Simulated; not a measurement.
**Ga2SbAs: the cell at several levels of theory**

Aim: relax Ga2SbAs as one 8-atom ordering (Pmn2_1) on the wurtzite lattice with PBE and r2SCAN and see how far the functionals disagree on the cell. This is a trial cell built on a prototype, not taken from a measured structure, and it needn't be the compound's ground state.

The runs shown are made with an electronic-structure code. PAW datasets, plane waves, zero pressure. Note: simulated data, non-magnetic, for a generated structure that need not be the stable one.

### 1 The cell

This is the cell as the run starts from it, not yet at rest; its lengths are not the crystal's.

It is orthorhombic, Pmn2_1 (No. 31); conventional cell a = 4.054 Å, b = 7.022 Å, c = 6.620 Å, 23.56 Å³ an atom. As has 4 Ga at 2.48 Å; Sb has 4 Ga at 2.48 Å; Ga has 3 As at 2.48 Å and 1 Sb at 2.48 Å; Ga has 3 Sb at 2.48 Å and 1 As at 2.48 Å.

Structure file:

```xyz
8
Lattice="4.0540 0.0000 0.0000 0.0000 7.0217 0.0000 0.0000 0.0000 6.6202" Properties=species:S:1:pos:R:3 pbc="T T T"
As    0.0000    6.4366    0.0000
Sb    2.0270    2.9257    0.0000
As    2.0270    0.5851    3.3101
Sb    0.0000    4.0960    3.3101
Ga    0.0000    6.4366    2.4826
Ga    2.0270    2.9257    2.4826
Ga    2.0270    0.5851    5.7926
Ga    0.0000    4.0960    5.7926
```

### 2 PBE: cell and atoms

Input file input.yaml:

```yaml
crystal:
  lattice:
    - [4.053987174, 0.0, 0.0]
    - [0.0, 7.0217117585, 0.0]
    - [0.0, 0.0, 6.6201610551]
  atoms:
    - { symbol: As, position: [0.0, 0.9166666667, 0.0] }
    - { symbol: Sb, position: [0.5, 0.4166666667, 0.0] }
    - { symbol: As, position: [0.5, 0.0833333333, 0.5] }
    - { symbol: Sb, position: [0.0, 0.5833333333, 0.5] }
    - { symbol: Ga, position: [0.0, 0.9166666667, 0.375] }
    - { symbol: Ga, position: [0.5, 0.4166666667, 0.375] }
    - { symbol: Ga, position: [0.5, 0.0833333333, 0.875] }
    - { symbol: Ga, position: [0.0, 0.5833333333, 0.875] }
kpoints:
  mp_grid: { grid: [6, 4, 4] }
hamiltonian:
  xc: pbe
scf:
  occupations: { method: fermi_dirac, width: 0.02 }
relax:
  f_tol: 0.005
  cell: {}
```

Run with:

```sh
$ dft run input.yaml --threads 2 --pin off --max-ram 29491MiB --backend cpu --events-out ev --progress --plain --runs-dir out
```

The runs that follow: r2SCAN: cell and atoms.

Q: Predict the outcome of this session. Wanted: for each run, a; b; c; volume; space group; SCF geometries.

The runs gave:

| level | a (Å) | b (Å) | c (Å) | volume (Å³/atom) | space group | SCF geometries |
| --- | --- | --- | --- | --- | --- | --- |
| PBE | 4.220 | 7.309 | 6.937 | 26.749 | Pmn2_1 | 7 |
| r2SCAN | 4.164 | 7.207 | 6.846 | 25.681 | Pmn2_1 | 6 |

What this shows: The first relaxation changed the volume by +13.6 % from the start. The volume runs from r2SCAN (least) to PBE (most), a spread of 4.2 %, or 1.4 % in length if all axes shared it alike.

Wall-clock times with 8 atoms in the input: PBE relaxation, 1.9 min; r2SCAN relaxation, 2.9 min. They ran on 2 threads of AMD EPYC 7R13 (Zen 3). This isn't a like-for-like benchmark. The hosts were shared with other jobs. The program was a development build.
